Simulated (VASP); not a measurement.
# SnGe7 (Amm2) in VASP: further runs, part 2 of 2

VASP 6.6.1. Earlier steps stand in the parts before.

### Step 3. Band structure, PBEsol, spin-orbit coupling, no magnetisation

Input file INCAR:

```
  PREC = Accurate
  ENCUT = 520
  EDIFF = 1E-7
  ISMEAR = 0
  SIGMA = 0.03
  LREAL = F
  LASPH = T
  NELM = 80
  ALGO = Normal
  ISIF = 2
  LWAVE = F
  LCHARG = F
  LNONCOLLINEAR = T
  MAGMOM = 0 0 0 0 0 0 0 0 0 0 0 0 0 0 0 0 0 0 0 0 0 0 0 0 0 0 0 0 0 0 0 0 0 0 0 0 0 0 0 0 0 0 0 0 0 0 0 0
  LORBIT = 11
  LSORBIT = T
  GGA_COMPAT = F
  GGA = PS
  NBANDS = 252
  KPAR = 4
```

Input file KPOINTS:

```
Automatic mesh
0
Gamma
  4 4 4
```

Input file POSCAR:

```
SnGe7                                   
1.0
   -0.0063261156      5.7871292739     -5.8003695299
    5.7808031582      5.7808031582      0.0000000000
    5.7871292739     -0.0063261156     -5.8003695299
  Sn              Ge            
     2    14
Direct
     0.5003662320017955    0.9996337679982045    0.5003662320017955
     0.5003662320017955    0.4996337679982044    0.5003662320017955
     0.0003513472589455    0.0000246594236545    0.4995993338937383
     0.0003513472589455    0.5000246594236545    0.4995993338937383
     0.4995993338937383    0.0000246594236545    0.0003513472589455
     0.4995993338937383    0.5000246594236545    0.0003513472589455
     0.0005399913757441    0.9994600086242559    0.0005399913757441
     0.0005399913757441    0.4994600086242558    0.0005399913757441
     0.3653837917859296    0.3846162082140704    0.3653837917859296
     0.3653837917859296    0.8846162082140704    0.3653837917859296
     0.8883275260869263    0.3708155375092103    0.3700413988946532
     0.8883275260869263    0.8708155375092103    0.3700413988946532
     0.3700413988946532    0.3708155375092103    0.8883275260869263
     0.3700413988946532    0.8708155375092103    0.8883275260869263
     0.8753903787022743    0.3746096212977257    0.8753903787022743
     0.8753903787022743    0.8746096212977257    0.8753903787022743
```

Input file KPOINTS_OPT:

```
explicit points
6
Reciprocal
 0.0000000000  0.0000000000  0.0000000000 1
 0.3750000000  0.3750000000  0.7500000000 1
 0.5000000000  0.5000000000  0.5000000000 1
 0.6250000000  0.2500000000  0.6250000000 1
 0.5000000000  0.2500000000  0.7500000000 1
 0.5000000000  0.0000000000  0.5000000000 1
```

Potentials or basis: VASP PAW PBE potentials, release 64 (Sn_d, Ge_d).

On the command line:

```sh
$ cat potpaw_PBE.64/Sn_d/POTCAR potpaw_PBE.64/Ge_d/POTCAR > POTCAR
$ mpirun -np 4 vasp_ncl > vasp.out
```

OUTCAR:

```text
PREC = Accurate
   ENCUT = 520
   EDIFF = 1E-7
   ISMEAR = 0
   LREAL = F
   LASPH = T
   NELM = 80
   ISIF = 2
   LNONCOLLINEAR = T
   LORBIT = 11
   LSORBIT = T
   GGA = PS

 ion  position               nearest neighbor table
   1  0.500  1.000  0.500-   9 2.57  10 2.57  12 2.60  14 2.60
   2  0.500  0.500  0.500-  10 2.57   9 2.57  11 2.60  13 2.60
   3  0.000  0.000  0.500-  10 2.44  11 2.48  12 2.48  16 2.51
   4  0.000  0.500  0.500-   9 2.44  12 2.48  11 2.48  15 2.51
   5  0.500  0.000  0.000-  10 2.44  13 2.48  14 2.48  16 2.51
   6  0.500  0.500  0.000-   9 2.44  14 2.48  13 2.48  15 2.51
[... 8 lines left out ...]
  15  0.875  0.375  0.875-   7 2.51   8 2.51   4 2.51   6 2.51
  16  0.875  0.875  0.875-   8 2.51   7 2.51   3 2.51   5 2.51

  LATTYP: Found a body centered orthorhombic cell.
 ALAT       =     8.1752902277
 B/A-ratio  =     1.0021886632
 C/A-ratio  =     1.4190002724

  Lattice vectors:

 A1 = (   5.7871292738,  -0.0063261157,   5.8003695299)
 A2 = (  -5.7871292739,   0.0063261156,   5.8003695299)
 A3 = (   0.0063261157,  -5.7871292738,  -5.8003695299)

Analysis of symmetry for initial positions (statically):
=====================================================================
 Subroutine PRICEL returns following result:

  LATTYP: Found a base centered orthorhombic cell.
 ALAT       =     8.1931831848
 B/A-ratio  =     1.4159013412
 C/A-ratio  =     0.4989080583

  Lattice vectors:

 A1 = (   2.8967276947,  -2.8967276948,   5.8003695299)
 A2 = (   2.8967276948,  -2.8967276947,  -5.8003695299)
 A3 = (   2.8904015791,   2.8904015791,   0.0000000000)

   2 primitive cells build up your supercell.

 Routine SETGRP: Setting up the symmetry group for a
 body centered orthorhombic supercell.

 Subroutine GETGRP returns: Found  4 space group operations
 (whereof  4 operations were pure point group operations)
 out of a pool of  8 trial point group operations.

The static configuration has the point symmetry C_2v.

Analysis of symmetry for dynamics (positions and initial velocities):
=====================================================================
 Subroutine PRICEL returns following result:

  LATTYP: Found a base centered orthorhombic cell.
 ALAT       =     8.1931831848
 B/A-ratio  =     1.4159013412
 C/A-ratio  =     0.4989080583

  Lattice vectors:

 A1 = (   2.8967276947,  -2.8967276948,   5.8003695299)
 A2 = (   2.8967276948,  -2.8967276947,  -5.8003695299)
 A3 = (   2.8904015791,   2.8904015791,   0.0000000000)

   2 primitive cells build up your supercell.

 Routine SETGRP: Setting up the symmetry group for a
 body centered orthorhombic supercell.

 Subroutine GETGRP returns: Found  4 space group operations
 (whereof  4 operations were pure point group operations)
 out of a pool of  8 trial point group operations.

The dynamic configuration has the point symmetry C_2v.

Analysis of structural, dynamic, and magnetic symmetry:
=====================================================================
 Subroutine PRICEL returns following result:

  LATTYP: Found a base centered orthorhombic cell.
 ALAT       =     8.1931831848
 B/A-ratio  =     1.4159013412
 C/A-ratio  =     0.4989080583

  Lattice vectors:

 A1 = (   2.8967276947,  -2.8967276948,   5.8003695299)
 A2 = (   2.8967276948,  -2.8967276947,  -5.8003695299)
 A3 = (   2.8904015791,   2.8904015791,   0.0000000000)

   2 primitive cells build up your supercell.

 Routine SETGRP: Setting up the symmetry group for a
 body centered orthorhombic supercell.

 Subroutine GETGRP returns: Found  4 space group operations
 (whereof  4 operations were pure point group operations)
 out of a pool of  8 trial point group operations.

The overall configuration has the point symmetry C_2v.

 Subroutine INISYM returns: Found  4 space group operations
 (whereof  4 operations are pure point group operations),
 and found     2 'primitive' translations

----------------------------------------------------------------------------------------

                                     Primitive cell

  volume of cell :     194.2592

  direct lattice vectors                    reciprocal lattice vectors
     2.896727695 -2.896727695  5.800369530     0.086304281 -0.086304281  0.086201404
     2.896727695 -2.896727695 -5.800369530     0.086304281 -0.086304281 -0.086201404
     2.890401579  2.890401579  0.000000000     0.172986343  0.172986343  0.000000000

  length of vectors
     7.101151270  7.101151270  4.087645114     0.149424027  0.149424027  0.244639633

  position of ions in fractional coordinates (direct lattice)
     0.499633768  0.500366232  0.000000000
     0.999648653  0.499599334  0.500000000
     0.500400666  0.000351347  0.500000000
     0.999460009  0.000539991  0.000000000
     0.634616208  0.365383792  0.500000000
     0.111672474  0.370041399  0.000000000
     0.629958601  0.888327526  0.000000000
     0.124609621  0.875390379  0.500000000

  ion indices of the primitive-cell ions
   primitive index   ion index
                 1           1
                 2           3
                 3           5
                 4           7
                 5          10
                 6          12
                 7          14
                 8          16

----------------------------------------------------------------------------------------

 KPOINTS: Automatic mesh

Automatic generation of k-mesh.
 Grid dimensions read from file:
 generate k-points for:    4    4    4

 Generating k-lattice:

  Cartesian coordinates                     Fractional coordinates (reciprocal lattice)
    -0.021576070  0.021576070 -0.021550351     0.250000000  0.000000000  0.000000000
     0.021623293  0.021623293  0.021550351    -0.000000000  0.250000000 -0.000000000
     0.021576070 -0.021576070 -0.021550351     0.000000000  0.000000000  0.250000000

  Length of vectors
     0.037356007  0.037410576  0.037356007

  Shift w.r.t. Gamma in fractional coordinates (k-lattice)
     0.000000000  0.000000000  0.000000000

 Subroutine IBZKPT returns following result:
 ===========================================

 Found     26 irreducible k-points:

 Following reciprocal coordinates:
            Coordinates               Weight
  0.000000  0.000000  0.000000      1.000000
  0.250000  0.000000  0.000000      2.000000
 -0.250000  0.000000  0.000000      2.000000
  0.500000  0.000000  0.000000      2.000000
  0.000000  0.250000  0.000000      2.000000
  0.000000 -0.250000  0.000000      2.000000
[... 16 lines left out ...]
  0.250000 -0.250000  0.250000      2.000000
 -0.250000  0.250000 -0.250000      2.000000
 [... further k-points ...]
   k-points           NKPTS =     26   k-points in BZ     NKDIM =     26   number of bands    NBANDS=    252
   number of dos      NEDOS =    301   number of ions     NIONS =     16
   total plane-waves  NPLWV = 262144
   dimension x,y,z NGX =    64 NGY =   64 NGZ =   64
   dimension x,y,z NGXF=   128 NGYF=  128 NGZF=  128
   ions per type =               2  14
   NGX,Y,Z   is equivalent  to a cutoff of  12.99, 13.01, 12.99 a.u.
   NGXF,Y,Z  is equivalent  to a cutoff of  25.97, 26.03, 25.97 a.u.
 SYSTEM =  unknown system
   PREC   = accura    normal or accurate (medium, high low for compatibility)
   ISTART =      0    job   : 0-new  1-cont  2-samecut
   ICHARG =      2    charge: 1-file 2-atom 10-const
   ISPIN  =      1    spin polarized calculation?
   LNONCOLLINEAR =      T non collinear calculations
   LSORBIT =      T    spin-orbit coupling
   LASPH  =      T    aspherical Exc in radial PAW
   ENCUT  =  520.0 eV  38.22 Ry    6.18 a.u.  15.23 15.20 15.23*2*pi/ulx,y,z
   NELM   =     80;   NELMIN=  2; NELMDL= -5     # of ELM steps
   EDIFF  = 0.1E-06   stopping-criterion for ELM
   LREAL  =      F    real-space projection
   EDIFFG = 0.1E-05   stopping-criterion for IOM
   NSW    =      0    number of steps for IOM
   IBRION =     -1    ionic relax: 0-MD 1-quasi-New 2-CG
   NFREE  =      0    steps in history (QN), initial steepest desc. (CG)
   ISIF   =      2    stress and relaxation
   ISYM   =      2    0-nonsym 1-usesym 2-fastsym
   POTIM  = 0.5000    time-step for ionic-motion
   TEBEG  =    0.0;   TEEND  =   0.0 temperature during run
   PSTRESS=    0.0 pullay stress
   NELECT =     224.0000    total number of electrons
   NUPDOWN=      -1.0000    fix difference up-down
   EMIN   =  10.00;   EMAX   =-10.00  energy-range for DOS
   EFERMI =   0.00;   METHOD = LEGACY
   ISMEAR =     0;   SIGMA  =   0.03  broadening in eV -4-tet -1-fermi 0-gaus
   EFERMI_NEDOS =   21; number of points for ismear=-14 and -15
   IALGO  =     38    algorithm
   IMIX   =      4    mixing-type and parameters
     AMIX     =   0.40;   BMIX     =  1.00
     AMIX_MAG =   1.60;   BMIX_MAG =  1.00
  volume/ion in A,a.u.               =      24.28       163.87
  Fermi-wavevector in a.u.,A,eV,Ry     =   1.362554  2.574853 25.259936  1.856553
  Thomas-Fermi vector in A             =   2.489033
   LORBIT       =     11    0 simple, 1 ext, 2 COOP (PROOUT), +10 PAW based schemes
   GGA     = PS    functional components
   LHFCALC =     F    Hartree Fock is set to
   AEXX    =    0.0000 exact exchange contribution
   IVDW    =     0    specifies the selected vdW correction
   LEPSILON=     F    determine dielectric tensor
   LRPA    =     F    only Hartree local field effects (RPA)
 Gauss-broadening in eV      SIGMA  =   0.03
  energy-cutoff  :      520.00
  volume of cell :      388.52
 maximum number of plane-waves:     20964
 NGX is ok and might be reduce to    64
   NGX = 31   NGY = 31   NGZ = 31

 number of electron     224.0000000 magnetization       0.0000000      0.0000000      0.0000000

 number of electron     223.9999967 magnetization      -0.0000000      0.0000000     -0.0000000

 number of electron     223.9999967 magnetization      -0.0000000      0.0000000      0.0000000

 Free energy of the ion-electron system (eV)
  ---------------------------------------------------
  ext. energy  EPLUGINS =         0.00000000
  ---------------------------------------------------
  free energy    TOTEN  =       -77.21977375 eV

  energy without entropy =      -77.21891197  energy(sigma->0) =      -77.21934286

 E-fermi :   4.8099     XC(G=0):  -9.9136

 val. band max:        4.7959829231   @ k =  -0.2500   0.0000   0.0000
 cond. band min:       4.9033741862   @ k =  -0.2500   0.0000   0.0000
 fundamental gap:      0.1073912632
 Fermi energy:         4.8099336444

 k-point     1 :       0.0000    0.0000    0.0000
  band No.  band energies     occupation
      1     -20.2340      1.00000
      2     -20.2340      1.00000
      3     -20.2303      1.00000
      4     -20.2303      1.00000
      5     -20.2270      1.00000
      6     -20.2270      1.00000
[... 5496 lines left out ...]
      6     -20.2262      1.00000
[... 28 lines left out ...]
     35     -20.0722      1.00000
     36     -20.0703      1.00000
     37     -2
```

Wall time 73 min (4 MPI ranks of Intel Xeon Platinum 8488C (Sapphire Rapids), shared host); peak memory 5.5 GiB.

Results:

```yaml
Free_energy: -77.2198 eV
Pressure: -0.1 GPa
Largest_force: 0.016 eV/Å
Valence_electrons_inside_the_program's_atomic_spheres: Sn 12.46; Ge 12.37, 12.36, 12.43, 12.38, 12.33
```

Forces in eV/Å, atoms in the order of the input:
```
Sn   0.000  0.000  0.011
Sn   0.000  0.000  0.011
Ge   0.003 -0.003  0.011
Ge   0.003 -0.003  0.011
Ge  -0.003  0.003  0.011
Ge  -0.003  0.003  0.011
Ge   0.000  0.000  0.002
Ge   0.000  0.000  0.002
Ge   0.000  0.000 -0.008
Ge   0.000  0.000 -0.008
Ge  -0.002  0.002 -0.006
Ge  -0.002  0.002 -0.006
Ge   0.002 -0.002 -0.006
Ge   0.002 -0.002 -0.006
Ge   0.000  0.000 -0.016
Ge   0.000  0.000 -0.016
```

Caveat: the PAW data sets were made with another functional, which shifts forces and pressure a little.
